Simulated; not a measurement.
# AlGaN2: the band gap up the ladder of functionals

One table from this session's results is given with a row withheld; the runs are named, their logs left out.

Code: an electronic-structure code. PAW datasets, plane waves. No spin polarisation. The prototype was imposed, so other structures may be more stable.

### The system as given

The cell was relaxed beforehand with r2SCAN.

It is orthorhombic, Pmn2_1 (No. 31); conventional cell a = 3.135 Å, b = 6.270 Å, c = 4.433 Å, 10.89 Å³ an atom. Al has 4 N at 1.88–1.90 Å; N has 3 Al at 1.89–1.90 Å and 1 Ga at 1.96 Å; Ga has 4 N at 1.94–1.96 Å; N has 1 Al at 1.88 Å and 3 Ga at 1.94 Å.

Coordinates:

```cif
data_structure
_symmetry_space_group_name_H-M 'Pmn2_1'
_symmetry_Int_Tables_number 31
_cell_length_a 3.1346
_cell_length_b 6.2703
_cell_length_c 4.4329
_cell_angle_alpha 90.000
_cell_angle_beta 90.000
_cell_angle_gamma 90.000
_cell_volume 87.13
loop_
_atom_site_label
_atom_site_type_symbol
_atom_site_symmetry_multiplicity
_atom_site_Wyckoff_symbol
_atom_site_fract_x
_atom_site_fract_y
_atom_site_fract_z
_atom_site_occupancy
Al1 Al 2 a 0.00000 0.62218 0.99949 1
N1 N 2 a 0.50000 0.61832 0.75817 1
Ga1 Ga 2 a 0.00000 0.12779 0.00054 1
N2 N 2 a 0.50000 0.13100 0.74180 1
```

Set-up of the first run:

The input, input.yaml:

```yaml
crystal:
  lattice:
    - [3.1346196861, 0.0, 0.0]
    - [0.0, 6.2702748783, 0.0]
    - [0.0, 0.0, 4.4328902441]
  atoms:
    - { symbol: Al, position: [0.0, 0.6221819137, -0.0005149541] }
    - { symbol: "N", position: [0.5, 0.6183183241, 0.7581730525] }
    - { symbol: Al, position: [0.5, 0.3778180863, 0.4994850459] }
    - { symbol: "N", position: [0.0, 0.3816816759, 0.2581730525] }
    - { symbol: Ga, position: [0.0, 0.1277942226, 0.0005431872] }
    - { symbol: "N", position: [0.5, 0.1310043333, 0.7417987144] }
    - { symbol: Ga, position: [0.5, 0.8722057774, 0.5005431872] }
    - { symbol: "N", position: [0.0, 0.8689956667, 0.2417987144] }
kpoints:
  mp_grid: { grid: [8, 4, 6] }
  band_path:
    path:
      - [[0.0, 0.0, 0.0], [0.5, 0.0, 0.0], [0.5, 0.5, 0.0], [0.0, 0.5, 0.0], [0.0, 0.0, 0.0], [0.0, 0.0, 0.5], [0.5, 0.0, 0.5], [0.5, 0.5, 0.5], [0.0, 0.5, 0.5], [0.0, 0.0, 0.5]]
      - [[0.5, 0.0, 0.0], [0.5, 0.0, 0.5]]
      - [[0.0, 0.5, 0.0], [0.0, 0.5, 0.5]]
      - [[0.5, 0.5, 0.0], [0.5, 0.5, 0.5]]
    npoints: 10
hamiltonian:
  xc: pbe
scf:
  occupations: { method: fermi_dirac, width: 0.02 }
  n_extra_bands: 6
output:
  forces: true
  stress: true
  eigenvalues: true
  write_density: true
  write_potential: true
  elf: true
  volumetric_format: npy
```

Started as:

```bash
> dft run input.yaml --threads 4 --pin off --max-ram 6451MiB --backend cpu --events-out ev --progress --plain --runs-dir out
```

Steps of the session up to this table: PBE band path; Single point with r2SCAN; Single point with HSE06; PBE+SOC at the same geometry; PBE0 at the same geometry.

One table of the session follows, with a row left open; its other results are not shown here.

```
  level  gap (eV)
    PBE      2.73
 r2SCAN      3.23
  HSE06      4.02
PBE+SOC      2.73
   PBE0         ?
```

**Question.** Estimate the row for PBE0.

As computed: gap (eV): 4.74. In the column «gap (eV)» it is the highest.

Meshes: PBE 8×4×6, r2SCAN 8×4×6, HSE06 6×2×4, PBE+SOC 8×4×6, PBE0 6×2×4

PBE gives the least gap, 2.73 eV, and PBE0 the largest, 4.74 eV. Against HSE06, PBE is short by 1.29 eV, at 68 % of it, and r2SCAN 80 %. PBE0 lies 0.72 eV above HSE06, which differs from it by screening the long-range exchange.

Limits of these values: Warnings in the runs' records: stress scf threshold loose, stress exchange threshold loose.

Cost: 5 timed runs behind this (inputs of 8 atoms) took 7.4 to 46 s of wall time each (median 32 s), on 4 threads of Arm Neoverse V2. Of these: PBE band structure, 7.4 s; r2SCAN single point, 11 s; PBE0 single point, 45 s; HSE06 single point, 46 s. The times give a sense of scale, and aren't a controlled comparison. The hosts were shared, and the program was a development build.
